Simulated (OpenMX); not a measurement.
# BiS (R-3m) in OpenMX: further runs

One crystal, BiS, is run at these levels: PBE, PBE+D3, PBE+D3(BJ), PBE+D4; tasks: single point.

Program: OpenMX 3.8.5. These are calculated values, not measurements. Logs are shortened: lines on timing, memory, paths and dates and some standing lists are left out, and cuts for length are marked.

## Step 1: The structure

Symmetry: R-3m, No. 166, trigonal system. Conventional cell: a = 4.219 Å, b = 4.219 Å, c = 10.501 Å, α = 90.00°, β = 90.00°, γ = 120.00°. Around Bi (site symmetry -3m) lie 6 S at 3.00 Å. Around S (site symmetry -3m) lie 6 Bi at 3.00 Å.

The cell was built by a generator and needn't be a form met in nature.

## Step 2: Single point, PBE

run.py

```python
from ase.io import read
from ase.calculators.openmx import OpenMX

atoms = read('POSCAR')

def calculator():
    omx = OpenMX(
        label='BiS',
        command='openmx',
        nohup=True,
        xc='GGA-PBE',
        kpts=(7, 7, 7),
        system_currentdirectory='./',
        data_path='./DFT_DATA13',
        level_of_fileout=0,
        definition_of_atomic_species=[['Bi', 'Bi8.0-s3p2d2f1', 'Bi_PBE13'], ['S', 'S7.0-s2p2d1f1', 'S_PBE13']],
        atoms_speciesandcoordinates_unit='Ang',
        atoms_speciesandcoordinates=[['1', 'Bi', '0', '0', '0', 7.5, 7.5], ['2', 'S', '0', '0', '0', 3.0, 3.0]],
        scf_spinpolarization='off',
        scf_electronictemperature=580.226,
        scf_energycutoff=500.0,
        scf_maxiter=100,
        scf_eigenvaluesolver='band',
        scf_mixing_type='rmm-diisk',
        scf_init_mixing_weight=0.05,
        scf_min_mixing_weight=0.001,
        scf_max_mixing_weight=0.3,
        scf_mixing_history=25,
        scf_mixing_startpulay=8,
        scf_criterion=1e-08,
    )
    return omx

atoms.calc = calculator()
print('stress_eV_A3', atoms.get_stress().round(8).tolist())
print('forces_eV_A', atoms.get_forces().round(6).tolist())
print('energy_eV', round(atoms.get_potential_energy(), 6))
```

POSCAR

```
BiS
1.0
    2.1092708700      1.2177881000      3.5004874800
   -2.1092708700      1.2177881000      3.5004874800
    0.0000000000     -2.4355762100      3.5004874800
Bi S
1 1
Direct
    0.0000000000      0.0000000000      0.0000000000
    0.5000000000      0.5000000000      0.5000000000
```

Potentials or basis: OpenMX 2013 PBE set, Bi8.0-s3p2d2f1, S7.0-s2p2d1f1, grid cutoff 500 Ry.

The run is started by

```sh
> python run.py > run.log
```

Log:

```text
Required cutoff energy (Ryd) for 3D-grids = 500.0000
      Used cutoff energy (Ryd) for 3D-grids = 470.0647, 470.0647, 470.0647
  Num. of grids of a-, b-, and c-axes = 45, 45, 45

  Num.Grid1.    45
  Num.Grid2.    45
  Num.Grid3.    45

  Cell_Volume =    364.066206335060 (Bohr^3)
  GridVol     =      0.003995239576 (Bohr^3)
  Cell vectors (bohr) of the grid cell (gtv)
    gtv_a =  0.088576532889,  0.051139684914,  0.146999159192
    gtv_b = -0.088576532889,  0.051139684914,  0.146999159192
    gtv_c =  0.000000000000, -0.102279370249,  0.146999159192
    |gtv_a| =  0.179080491274
    |gtv_b| =  0.179080491274
    |gtv_c| =  0.179080491349

***********************************************************

***********************************************************
                  SCF history at MD= 1
***********************************************************

   SCF=   1  NormRD=  1.000000000000  Uele= -13.874905560739
   SCF=   2  NormRD=  0.729826899250  Uele= -13.910284502010
   SCF=   3  NormRD=  0.546277862410  Uele= -13.970992743325
   SCF=   4  NormRD=  0.264319283497  Uele= -14.085371258047
   SCF=   5  NormRD=  0.162394435442  Uele= -14.165319214643
   SCF=   6  NormRD=  0.113292403744  Uele= -14.205168253591
   SCF=   7  NormRD=  0.078556594197  Uele= -14.227833142690
   SCF=   8  NormRD=  0.054616092381  Uele= -14.241235091987
   SCF=   9  NormRD=  0.002585067442  Uele= -14.262102782135
   SCF=  10  NormRD=  0.001569832386  Uele= -14.260522825136
   SCF=  11  NormRD=  0.000106707282  Uele= -14.260289044940
   SCF=  12  NormRD=  0.000003841329  Uele= -14.260258891008
   SCF=  13  NormRD=  0.000000638018  Uele= -14.260256027146
   SCF=  14  NormRD=  0.000000133645  Uele= -14.260255742280
   SCF=  15  NormRD=  0.000000005367  Uele= -14.260255841031
   SCF=  16  NormRD=  0.000000002767  Uele= -14.260255841635

***********************************************************
        Total energy (Hartree) at MD = 1
***********************************************************

  Uele.        -14.260255841635

  Ukin.         43.113848129061
  UH0.        -933.458916967118
  UH1.           0.008786008414
  Una.         -37.722640764442
  Unl.          -4.302382238579
  Uxc0.         -8.937757055861
  Uxc1.         -8.937757055861
  Ucore.       863.758290930422
  Uhub.          0.000000000000
  Ucs.           0.000000000000
  Uzs.           0.000000000000
  Uzo.           0.000000000000
  Uef.           0.000000000000
  UvdW           0.000000000000
  Utot.        -86.478529013964

  Note:
[... 19 lines left out ...]
  (see also PRB 72, 045121(2005) for the energy contributions)

  Chemical potential (Hartree)      -0.147668439832

***********************************************************
           Eigenvalues (Hartree) of SCF KS-eq.
***********************************************************

   Chemical Potential (Hatree) =  -0.14766843983193
   Number of States            =  21.00000000000000
   Eigenvalues
              Up-spin           Down-spin

   kloop=0
   k1=  -0.42857 k2=  -0.42857 k3=  -0.42857

    1   -1.00134994159684  -1.00134994159684
    2   -1.00134992620786  -1.00134992620786
    3   -1.00124838624575  -1.00124838624575
    4   -1.00026642836960  -1.00026642836960
    5   -1.00026640081669  -1.00026640081669
    6   -0.64192315765625  -0.64192315765625
[... 11 lines left out ...]
   18    0.20026572073079   0.20026572073079
   19    0.27900642297930   0.27900642297930
   [... 27 higher levels ...]

   kloop=1
   k1=  -0.42857 k2=  -0.42857 k3=  -0.28571

    1   -1.00145479057583  -1.00145479057583
    2   -1.00118656910985  -1.00118656910985
    3   -1.00112534523718  -1.00112534523718
    4   -1.00042871145188  -1.00042871145188
    5   -1.00021863313626  -1.00021863313626
    6   -0.64566852677673  -0.64566852677673
[... 11 lines left out ...]
   18    0.24977373599436   0.24977373599436
   19    0.32496878181660   0.32496878181660
   [... 27 higher levels ...]

   [... 169 further k-points ...]

   kloop=171
   k1=   0.00000 k2=  -0.00000 k3=   0.00000

    1   -1.00126112034168  -1.00126112034168
    2   -1.00093483174960  -1.00093483174960
    3   -1.00093482222267  -1.00093482222267
    4   -1.00071786874088  -1.00071786874088
    5   -1.00071783712389  -1.00071783712389
    6   -0.69259729718425  -0.69259729718425
[... 11 lines left out ...]
   18    0.13838772727751   0.13838772727751
   19    0.13838774076529   0.13838774076529
   [... 27 higher levels ...]

***********************************************************
                   Mulliken populations
***********************************************************

  Total spin moment (muB)   0.000000000

                    Up spin      Down spin     Sum           Diff
      1   Bi      7.428549776  7.428549776  14.857099553   0.000000000
      2    S      3.071450224  3.071450224   6.142900447   0.000000000

 Sum of MulP: up   =    10.50000 down          =    10.50000
              total=    21.00000 ideal(neutral)=    21.00000

  Decomposed Mulliken populations

    1   Bi          Up spin      Down spin     Sum           Diff
            multiple
  s           0    0.967807303  0.967807303   1.935614606   0.000000000
   sum over m      0.967807303  0.967807303   1.935614606   0.000000000
  s           1    0.048216927  0.048216927   0.096433854   0.000000000
   sum over m      0.048216927  0.048216927   0.096433854   0.000000000
  s           2   -0.008962802 -0.008962802  -0.017925605   0.000000000
   sum over m     -0.008962802 -0.008962802  -0.017925605   0.000000000
   sum over m+mul  1.007061428  1.007061428   2.014122856   0.000000000
  px          0    0.350358055  0.350358055   0.700716109   0.000000000
  py          0    0.350357293  0.350357293   0.700714585   0.000000000
  pz          0    0.348517279  0.348517279   0.697034559   0.000000000
   sum over m      1.049232627  1.049232627   2.098465253   0.000000000
  px          1   -0.001720747 -0.001720747  -0.003441493   0.000000000
  py          1   -0.001720443 -0.001720443  -0.003440886   0.000000000
  pz          1   -0.001119522 -0.001119522  -0.002239044   0.000000000
   sum over m     -0.004560712 -0.004560712  -0.009121424   0.000000000
   sum over m+mul  1.044671915  1.044671915   2.089343829   0.000000000
  d3z^2-r^2   0    0.999411957  0.999411957   1.998823915   0.000000000
  dx^2-y^2    0    0.999286011  0.999286011   1.998572022   0.000000000
  dxy         0    0.999286029  0.999286029   1.998572058   0.000000000
  dxz         0    0.999165713  0.999165713   1.998331427   0.000000000
  dyz         0    0.999165701  0.999165701   1.998331402   0.000000000
   sum over m      4.996315412  4.996315412   9.992630823   0.000000000
  d3z^2-r^2   1    0.047794307  0.047794307   0.095588615   0.000000000
  dx^2-y^2    1    0.050339798  0.050339798   0.100679597   0.000000000
  dxy         1    0.050339810  0.050339810   0.100679620   0.000000000
  dxz         1    0.053773025  0.053773025   0.107546050   0.000000000
  dyz         1    0.053773330  0.053773330   0.107546661   0.000000000
   sum over m      0.256020271  0.256020271   0.512040542   0.000000000
   sum over m+mul  5.252335683  5.252335683  10.504671366   0.000000000
  f5z^2-3r^2  0    0.008041173  0.008041173   0.016082345   0.000000000
  f5xz^2-xr^2 0    0.023224569  0.023224569   0.046449138   0.000000000
  f5yz^2-yr^2 0    0.023224465  0.023224465   0.046448930   0.000000000
  fzx^2-zy^2  0    0.017660168  0.017660168   0.035320336   0.000000000
  fxyz        0    0.017660425  0.017660425   0.035320851   0.000000000
  fx^3-3*xy^2 0    0.026174409  0.026174409   0.052348819   0.000000000
  f3yx^2-y^3  0    0.008495541  0.008495541   0.016991083   0.000000000
   sum over m      0.124480751  0.124480751   0.248961502   0.000000000
   sum over m+mul  0.124480751  0.124480751   0.248961502   0.000000000

    2    S          Up spin      Down spin     Sum           Diff
            multiple
  s           0    0.933286349  0.933286349   1.866572698   0.000000000
   sum over m      0.933286349  0.933286349   1.866572698   0.000000000
  s           1    0.009199342  0.009199342   0.018398683   0.000000000
   sum over m      0.009199342  0.009199342   0.018398683   0.000000000
   sum over m+mul  0.942485691  0.942485691   1.884971381   0.000000000
  px          0    0.694809709  0.694809709   1.389619419   0.000000000
  py          0    0.694809752  0.694809752   1.389619504   0.000000000
  pz          0    0.691005022  0.691005022   1.382010043   0.000000000
   sum over m      2.080624483  2.080624483   4.161248966   0.000000000
  px          1   -0.003125376 -0.003125376  -0.006250752   0.000000000
  py          1   -0.003125551 -0.003125551  -0.006251103   0.000000000
  pz          1   -0.003344163 -0.003344163  -0.006688326   0.000000000
   sum over m     -0.009595090 -0.009595090  -0.019190181   0.000000000
   sum over m+mul  2.071029393  2.071029393   4.142058785   0.000000000
  d3z^2-r^2   0    0.007327069  0.007327069   0.014654138   0.000000000
  dx^2-y^2    0    0.012082718  0.012082718   0.024165436   0.000000000
  dxy         0    0.012082726  0.012082726   0.024165452   0.000000000
  dxz         0    0.017902947  0.017902947   0.035805894   0.000000000
  dyz         0    0.017902982  0.017902982   0.035805964   0.000000000
   sum over m      0.067298442  0.067298442   0.134596884   0.000000000
   sum over m+mul  0.067298442  0.067298442   0.134596884   0.000000000
  f5z^2-3r^2  0    0.000536227  0.000536227   0.001072455   0.000000000
  f5xz^2-xr^2 0   -0.002980941 -0.002980941  -0.005961882   0.000000000
  f5yz^2-yr^2 0   -0.002980987 -0.002980987  -0.005961975   0.000000000
  fzx^2-zy^2  0   -0.000307819 -0.000307819  -0.000615639   0.000000000
  fxyz        0   -0.000307975 -0.000307975  -0.000615950   0.000000000
  fx^3-3*xy^2 0   -0.003830347 -0.003830347  -0.007660695   0.000000000
  f3yx^2-y^3  0    0.000508542  0.000508542   0.001017083   0.000000000
   sum over m     -0.009363301 -0.009363301  -0.018726603   0.000000000
   sum over m+mul -0.009363301 -0.009363301  -0.018726603   0.000000000

***********************************************************
       xyz-coordinates (Ang) and forces (Hartree/Bohr)
***********************************************************

<coordinates.forces
  2
    1    Bi     0.00000   0.00000   0.00000   0.000000000073 -0.000000002214 -0.000011064794
    2     S     0.00000  -0.00000   5.25073  -0.000000000046 -0.000000000311 -0.000009198749
coordinates.forces>

***********************************************************
       Fractional coordinates of the final structure
***********************************************************

     1     Bi     0.00000000000000   0.00000000000000   0.00000000000000
     2      S     0.50000000000000   0.50000000000000   0.50000000000000
```

Wall time 2.4 min (1 thread of Intel Xeon 6975P-C (Granite Rapids), shared host); peak memory 1.1 GiB.

What came out:

```yaml
Free_energy: -2353.2192 eV
Pressure: -0.5 GPa
Band_gap_on_the_k_mesh: none (metal or under the smearing width)
Mulliken_charges: Bi +0.14; S -0.14 e
```

Levels at points of the mesh, in eV from the Fermi level:
| k point | band 7 | band 8 | band 9 | band 10 | band 11 | band 12 | band 13 | band 14 |
| --- | --- | --- | --- | --- | --- | --- | --- | --- |
| (0.00, 0.00, 0.00) | -8.83 | -3.33 | -3.21 | -3.21 | 2.58 | 2.58 | 2.62 | 5.42 |

Caveat: Mulliken charges move with the basis; spin-orbit coupling is left out, which moves the levels of the heavy elements; the basis of atomic orbitals isn't converged, which shifts pressures, moduli and gaps.

## Step 3: Single point, PBE+D3

run.py: that of step 2 with these lines changed.

```diff
@@ -2,2 +2,4 @@
 from ase.calculators.openmx import OpenMX
+from ase.calculators.mixing import SumCalculator
+from dftd3.ase import DFTD3
 
@@ -31,3 +33,3 @@
     )
-    return omx
+    return SumCalculator([omx, DFTD3(method='pbe', damping='d3zero')])
 
@@ -37 +39,2 @@
 print('energy_eV', round(atoms.get_potential_energy(), 6))
+print('dispersion_eV', round(atoms.calc.mixer.calcs[1].get_potential_energy(atoms), 6))
```

POSCAR is that of step 2.

Potentials or basis: OpenMX 2013 PBE set, Bi8.0-s3p2d2f1, S7.0-s2p2d1f1, grid cutoff 500 Ry.

The run is started by

```sh
> python run.py > run.log
```

It took 2.4 min on 1 thread of Intel Xeon 6975P-C (Granite Rapids), shared host; peak memory 1.1 GiB.

It converged, with:

- Free energy: -2353.6844 eV
- Pressure: -1.4 GPa
- Band gap on the k mesh: none (metal or under the smearing width)
- Mulliken charges: Bi +0.14; S -0.14 e
- Dispersion energy per atom: -0.233 eV

Levels at points of the mesh, in eV from the Fermi level:
```
           k point  band 8  band 9  band 10  band 11  band 12  band 13
(0.00, 0.00, 0.00)   -3.33   -3.21    -3.21     2.58     2.58     2.62
```

Caveat: Mulliken charges move with the basis; spin-orbit coupling is left out, which moves the levels of the heavy elements; the basis of atomic orbitals isn't converged, which shifts pressures, moduli and gaps; pairwise dispersion overbinds metals, which lowers pressure and volume.

## Step 4: Single point, PBE+D3(BJ)

run.py: that of step 3 with these lines changed.

```diff
@@ -33,3 +33,3 @@
     )
-    return SumCalculator([omx, DFTD3(method='pbe', damping='d3zero')])
+    return SumCalculator([omx, DFTD3(method='pbe', damping='d3bj')])
```

POSCAR is that of step 3.

The run is started by

```sh
> python run.py > run.log
```

Wall time 2.4 min (1 thread of Intel Xeon 6975P-C (Granite Rapids), shared host); peak memory 1.1 GiB.

The run converged. Its results:

```yaml
Free_energy: -2353.9957 eV
Pressure: -2.8 GPa
Band_gap_on_the_k_mesh: none (metal or under the smearing width)
Mulliken_charges: Bi +0.14; S -0.14 e
Dispersion_energy_per_atom: -0.388 eV
```

Levels at points of the mesh, in eV from the Fermi level:
```
           k point  band 8  band 9  band 10  band 11  band 12  band 13
(0.00, 0.00, 0.00)   -3.33   -3.21    -3.21     2.58     2.58     2.62
```

Caveat: Mulliken charges move with the basis; spin-orbit coupling is left out, which moves the levels of the heavy elements; the basis of atomic orbitals isn't converged, which shifts pressures, moduli and gaps; pairwise dispersion overbinds metals, which lowers pressure and volume.

## Step 5: Single point, PBE+D4

run.py: that of step 4 with these lines changed.

```diff
@@ -3,3 +3,3 @@
 from ase.calculators.mixing import SumCalculator
-from dftd3.ase import DFTD3
+from dftd4.ase import DFTD4
 
@@ -33,3 +33,3 @@
     )
-    return SumCalculator([omx, DFTD3(method='pbe', damping='d3bj')])
+    return SumCalculator([omx, DFTD4(method='pbe')])
```

POSCAR is that of step 4.

The run is started by

```sh
> python run.py > run.log
```

Run time: 2.5 min. Hardware: 1 thread of Intel Xeon 6975P-C (Granite Rapids), shared host; peak memory 1.1 GiB.

The run converged. Its results:

| Item | Value |
| --- | --- |
| Free energy | -2354.0733 eV |
| Pressure | -2.8 GPa |
| Band gap on the k mesh | none (metal or under the smearing width) |
| Mulliken charges | Bi +0.14; S -0.14 e |
| Dispersion energy per atom | -0.427 eV |

Levels at points of the mesh, in eV from the Fermi level:
```tsv
k point	band 6	band 7	band 8	band 9	band 10	band 11	band 12	band 13	band 14	band 15
(0.00, 0.00, 0.00)	-14.83	-8.83	-3.33	-3.21	-3.21	2.58	2.58	2.62	5.42	5.64
```

Caveat: Mulliken charges move with the basis; spin-orbit coupling is left out, which moves the levels of the heavy elements; the basis of atomic orbitals isn't converged, which shifts pressures, moduli and gaps; pairwise dispersion overbinds metals, which lowers pressure and volume.

## Step 6: Overview

```csv
level,gap on the mesh (eV),pressure (GPa)
PBE,none,-0.5
PBE+D3,none,-1.4
PBE+D3(BJ),none,-2.8
PBE+D4,none,-2.8
```

Alike in all rows: task single point; potentials or basis OpenMX 2013 PBE set, Bi8.0-s3p2d2f1, S7.0-s2p2d1f1, grid cutoff 500 Ry; no spin polarisation; cell as given; k mesh 7 × 7 × 7; smearing fermi-dirac 0.05 eV.

Caveats: spin-orbit coupling is left out, which moves the levels of the heavy elements; the basis of atomic orbitals isn't converged, which shifts pressures, moduli and gaps; pairwise dispersion overbinds metals, which lowers pressure and volume (some runs).

Absolute energies hang on the potentials; compare differences alone.
